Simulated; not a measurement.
A run of the program:

input

```
crystal:
  lattice:
    - [0.0, 2.88157, 2.88157]
    - [2.88157, 0.0, 2.88157]
    - [2.88157, 2.88157, 0.0]
  atoms:
    - { symbol: Ti, position: [0.0, 0.0, 0.0] }
    - { symbol: As, position: [0.75, 0.75, 0.75] }
hamiltonian:
  xc: hse06
  pseudopotentials: { kind: paw }
kpoints:
  mp_grid: { grid: [4, 4, 4] }
  band_path:
    path:
      - [[0.0, 0.0, 0.0], [0.5, 0.0, 0.5], [0.5, 0.25, 0.75], [0.375, 0.375, 0.75], [0.0, 0.0, 0.0], [0.5, 0.5, 0.5], [0.625, 0.25, 0.625], [0.5, 0.25, 0.75], [0.5, 0.5, 0.5], [0.375, 0.375, 0.75]]
      - [[0.625, 0.25, 0.625], [0.5, 0.0, 0.5]]
    npoints: 4
scf:
  occupations: { method: fermi_dirac, width: 0.05 }
  n_extra_bands: 6
output:
  forces: true
  stress: true
  eigenvalues: true
  fatbands: false
```

Hardware: 1 × NVIDIA H100 80GB HBM3 with 2 threads of AMD EPYC 7R13 Processor (Zen 3), with other jobs on the host.

Q: Estimate the wall time of this run.

A: It took 20 s on 1 × NVIDIA H100 80GB HBM3 with 2 threads of AMD EPYC 7R13 Processor (Zen 3), on a shared host, peak memory 1.8 GiB. Counts: scf iterations 18, plane waves 941, k points 8, bands 20.
